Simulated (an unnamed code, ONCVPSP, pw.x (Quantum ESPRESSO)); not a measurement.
**Al (Z = 13): does the ONCV potential hold in the solid?**

ONCVPSP 4.0.1 input, shortened (lines: element, Z, core and valence counts, functional; n l f; lmax; l rc ep ncon nbas qcut; lloc lpopt rc5 dvloc0; l nproj debl; icmod fcfact rcfact), PBE, scalar-relativistic:

```
  Al 13.00    3    2        4      upf
    1    0    2.00
    2    0    2.00
    2    1    6.00
    3    0    2.00
    3    1    1.00
    2
    0    2.20    0.00    3    6    3.40
    1    2.35    0.00    4    7    3.00
    2    1.90    0.32    4    7    5.00
    2    5    1.90    0.00
    0    2    2.10
    1    2    3.60
    2    0    1.80
    0    0.00    0.00
```

Crystal test: bcc Al in pw.x 7.5, no spin, 14³ k-points, Fermi–Dirac smearing 0.01 Ry, cutoffs 35/140 Ry. The reference is all-electron LAPW (unnamed code) with the same functional, mesh and smearing; V0 and B0 come from Birch–Murnaghan fits to the pressures at five volumes. Errors are pseudo minus all-electron; Δ is the rms difference of the E(V) curves that follow from these fits, minima aligned, over ±6 % about the mean V0. Mesh and smearing are coarse, so the numbers serve the comparison and aren't converged zero-temperature values; the lattice is a test structure that the element need not adopt.

All-electron: a0 = 3.237 Å (V0 = 16.96 Å³/atom), B0 = 68.4 GPa.

Problem. How far does the potential miss the all-electron equation of state?

Solution. mean pressure error (GPa): +0.78; a0 (Å): 3.250; a0 error (%): +0.38; B0 error (%): -1.9; Δ (meV/atom): 2.9.

```tsv
V (Å³/atom)	P all-electron (GPa)	P pseudo (GPa)
16.098	4.02	4.90
16.521	1.91	2.75
16.945	0.07	0.86
17.369	-1.53	-0.80
17.792	-2.94	-2.25
```

Problem. At the middle volume, how do free energy and pressure move when the wave cutoff is lowered (ecutrho kept at four times it)?

Solution.

| cutoff (Ry) | shift of F (meV/atom) | shift of P (GPa) |
| --- | --- | --- |
| 16 | +15.9 | +0.01 |
| 21 | +5.0 | -0.05 |
| 28 | +1.2 | +0.03 |

The run at the middle volume (104 k-points, 6 iterations) took about 2.5 s on one core of a shared host (Intel(R) Xeon(R) 6975P-C, 192 threads, 1488 GiB, load 111).
